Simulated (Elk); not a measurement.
## Structural energies of virtual metals along a row

Elk 11.2.3 (with local patches), all-electron APW+lo under PBEsol, scalar-relativistic bands without spin–orbit coupling, R·Kmax = 7.5, k spacing 0.17 Å⁻¹, smearing 0.05 to 0.08 eV. Each row is a metal of one kind of atom with the nuclear charge Z (fractional values are virtual atoms), in bcc, fcc and hcp (c/a = 1.62) at the volume given, which was set and not relaxed, so trends mix Z with V. N(EF) comes from the interpolated density of states. Spin is left out. Energies are extrapolated to zero smearing and carry up to 10 meV/atom of mesh noise.

```
    Z  V (Å³/atom)  fcc − bcc (meV/atom)  hcp − bcc (meV/atom)  N(EF) bcc (states/eV)  sphere radius (bohr)
72.20        20.41                   -45                   -66                   1.73                  2.60
73.29        17.69                   385                   484                   1.11                  2.55
73.98        16.19                     ?                     ?                   0.42                  2.48
75.82        12.67                  -813                  -989                   1.08                  2.28
77.30        15.60                  -441                     ?                   2.13                  2.45
78.06        13.90                  -120                   -15                   0.81                  2.35
```

What belongs in the row "77.30", column "hcp − bcc (meV/atom)"?

-350.

Give the missing entry: row "73.98", column "fcc − bcc (meV/atom)".

496.

Fill in "hcp − bcc (meV/atom)" for the row "73.98".

585.

Run times: 18 timed runs behind this needed 35 s to 2.1 min of wall time each (median 50 s), on one thread of Arm Neoverse N1. Launch command: `OMP_NUM_THREADS=1 elk`. The hosts were shared with other jobs, which can slow a run.
